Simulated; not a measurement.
input.yaml

```yaml
crystal:
  lattice:
    - [0.0, 3.3435070815, 3.3435070815]
    - [3.3435070815, 0.0, 3.3435070815]
    - [3.3435070815, 3.3435070815, 0.0]
  atoms:
    - { symbol: La, position: [0.125, 0.125, 0.125] }
    - { symbol: La, position: [0.875, 0.875, 0.875] }
hamiltonian:
  xc: pbe
  pseudopotentials:
    kind: paw_fr
    paw:
      La: "pseudopotentials/La.paw"
basis:
  ecutwfc: 420
  fft_grid_basis: typed
kpoints:
  mp_grid: { grid: [8, 8, 8], shift: [0, 0, 0] }
magnetization:
  noncollinear: true
  spin_orbit: true
scf:
  occupations: { method: fermi_dirac, width: 0.1 }
```

Terminal output

```
Engine: dft, x86_64-unknown-linux-gnu
Pseudopotentials: kind: paw_fr
Pseudopotential: La, paw_fr, valence charge 11, recommended cutoff 420 eV (normal) 
Functional definition: PBE
  parameter kappa = 0.804
  parameter beta = 0.06672455060314922
  exchange = pbe_x(kappa = kappa, mu = beta*pi^2/3)
  correlation = pbe_c(beta = beta)
non-collinear run that drives no moment, with spin-orbit: no starting moment large enough to seed its density (crystal.atoms[].spin), no starting occupations that ask for one, no magnetisation constraint and no magnetic field, so the semilocal B_xc is pinned to zero
Crystal: 2 atoms, lattice volume = 74.754 Å³
Basis set: ecut = 420 eV, 1459 PW (Γ)
Bands: 30, of which v1, the nominal top of the filled ones, is band 22 counted from 1 (21 counted from 0)
Symmetry: 48 space group operations + 48 with time reversal
Magnetic group: BNS 227.129 (UNI 1631), of the structure as read, at distance tolerance 4.2e-5 Å
k-points: 29 of 512
Projection manifold: j_resolved (fully-relativistic pseudo-atomic orbitals)
Non-local potential: La, projectors of the file, l = 0: 3, l = 1: 4, l = 2: 4, l = 3: 6
PAW form: soft (Blöchl's): semilocal exchange-correlation on the pseudo side does not see the compensation charge
PAW one-centre angular grid: La, 590 points (default); XC on 64 Gauss nodes
Initial density: superposition of atomic densities (chi_scale 0.1, normalization cell)
Initial wavefunctions: pseudopotential atomic-orbital guess
Functional: x = pbe(κ = 0.804, μ = 0.2195149727645171), c = pbe(β = 0.06672455060314922)
SCF iter   1: F=—  HF=-12509.158128 eV  |F-HF|=—  |Δ(HF+E_count)|=         —  Δρ=3.43e-2  dr2=9.96e-1  dr2_m=0.00e0 (ungated)  ethr=3.10e-3  |M|=0.00e0 ∫|m|=0.00e0 μB  |m|>n=0.0e0 m-floor=0.0e0 τ_xc=0.0e0  β_m=0.30  ⟨swp⟩=3.4  Hψ=2657  notcnv=0
spin=Noncollinear: Kerker preconditioning applied to the charge; magnetization (m_x, m_y, m_z) channels mix plain (no charge-response kernel on spin).
SCF iter   2: F=—  HF=-12509.023314 eV  |F-HF|=—  |Δ(HF+E_count)|=   1.35e-1  Δρ=2.61e-2  dr2=6.24e-1  dr2_m=0.00e0 (ungated)  ethr=3.10e-3  |M|=0.00e0 ∫|m|=0.00e0 μB  |m|>n=0.0e0 m-floor=0.0e0 τ_xc=0.0e0  β_m=0.65  ⟨swp⟩=1.9  Hψ=589  notcnv=0
SCF iter   3: F=—  HF=-12508.807944 eV  |F-HF|=—  |Δ(HF+E_count)|=   2.15e-1  Δρ=3.76e-3  dr2=1.51e-2  dr2_m=0.00e0 (ungated)  ethr=2.84e-3  |M|=0.00e0 ∫|m|=0.00e0 μB  |m|>n=0.0e0 m-floor=0.0e0 τ_xc=0.0e0  β_m=0.82  ⟨swp⟩=3.2  Hψ=694  notcnv=0
SCF iter   4: F=—  HF=-12508.808363 eV  |F-HF|=—  |Δ(HF+E_count)|=   4.19e-4  Δρ=1.09e-3  dr2=1.79e-3  dr2_m=0.00e0 (ungated)  ethr=6.87e-5  |M|=0.00e0 ∫|m|=0.00e0 μB  |m|>n=0.0e0 m-floor=0.0e0 τ_xc=0.0e0  β_m=0.88  ⟨swp⟩=2.5  Hψ=756  notcnv=0
SCF iter   5: F=—  HF=-12508.808266 eV  |F-HF|=—  |Δ(HF+E_count)|=   9.66e-5  Δρ=3.22e-4  dr2=1.06e-4  dr2_m=0.00e0 (ungated)  ethr=8.14e-6  |M|=0.00e0 ∫|m|=0.00e0 μB  |m|>n=0.0e0 m-floor=0.0e0 τ_xc=0.0e0  β_m=0.94  ⟨swp⟩=2.3  Hψ=764  notcnv=0
SCF iter   6: F=—  HF=-12508.808317 eV  |F-HF|=—  |Δ(HF+E_count)|=   5.03e-5  Δρ=8.91e-5  dr2=5.81e-6  dr2_m=0.00e0 (ungated)  ethr=4.83e-7  |M|=0.00e0 ∫|m|=0.00e0 μB  |m|>n=0.0e0 m-floor=0.0e0 τ_xc=0.0e0  β_m=0.97  ⟨swp⟩=2.1  Hψ=658  notcnv=0
SCF iter   7: F=—  HF=-12508.808359 eV  |F-HF|=—  |Δ(HF+E_count)|=   4.21e-5  Δρ=3.06e-5  dr2=6.36e-7  dr2_m=0.00e0 (ungated)  ethr=2.64e-8  |M|=0.00e0 ∫|m|=0.00e0 μB  |m|>n=0.0e0 m-floor=0.0e0 τ_xc=0.0e0  β_m=0.98  ⟨swp⟩=2.1  Hψ=781  notcnv=0
SCF iter   8: F=-12508.808359 eV  HF=-12508.808359 eV  |F-HF|=8.19e-9  |Δ(HF+E_count)|=   2.63e-9  Δρ=3.94e-6  dr2=8.86e-9  dr2_m=0.00e0 (ungated)  ethr=4.55e-10  |M|=0.00e0 ∫|m|=0.00e0 μB  |m|>n=0.0e0 m-floor=0.0e0 τ_xc=0.0e0  ⟨swp⟩=3.2  Hψ=1218  notcnv=0
SCF 1 converged in 8 iterations: F = -12508.808359 eV  dr2 = 8.86e-9
SCF converged after 8 iterations
Magnetization: |M| = 0.0000 μB,  M = (+0.0000, +0.0000, +0.0000) μB
Absolute magnetization: 0.0000 μB (∫|m|)
  site 0: m = (+0.0000, +0.0000, +0.0000) μB, |m| = 0.0000 μB  (R = 1.19 Å)
  site 1: m = (+0.0000, +0.0000, +0.0000) μB, |m| = 0.0000 μB  (R = 1.19 Å)
Free energy (F): -12508.808359 eV
Harris-Foulkes:  -12508.808359 eV  (|F-HF|=8.19e-9)
Internal energy: -12508.737215 eV  (E = F + TS)
E sigma→0 (E₀):  -12508.772787 eV
Entropy (-TS):   -0.071144 eV (-35.572 meV/atom)
Fermi energy:    10.526286 eV
--- Per-component energies (eV) ---
  E_band       = -106.164266
  E_kinetic    = 396.972715
  E_local      = -868.688815  (includes V_loc(G=0)·N_el)
  E_nonlocal   = 191.572255
  E_hartree    = 299.959693
  E_xc         = -280.969631
  E_vxc        = -298.623159  (∫ρ·V_xc dr)
  E_paw        = -10844.008442  (= ΣΔE_a)
  E_vpaw       = -127.315901  (= ΣTr[D̂ρ^β])
  E_aug_tail   = -0.000000  (compensation charges beyond the density's cutoff)
  E_ewald      = -1403.574990
  E_smearing   = -0.071144  (= −TS)
  E_closure    = 0.000000  (closes the sum)
  Σ components = -12508.808359   (vs F -12508.808359, Δ=0.00e0)
```

Time and hardware: the run behind this (2 atoms in its input) took 23 s (wall time) on one thread (processor not recorded). The program was a development build.
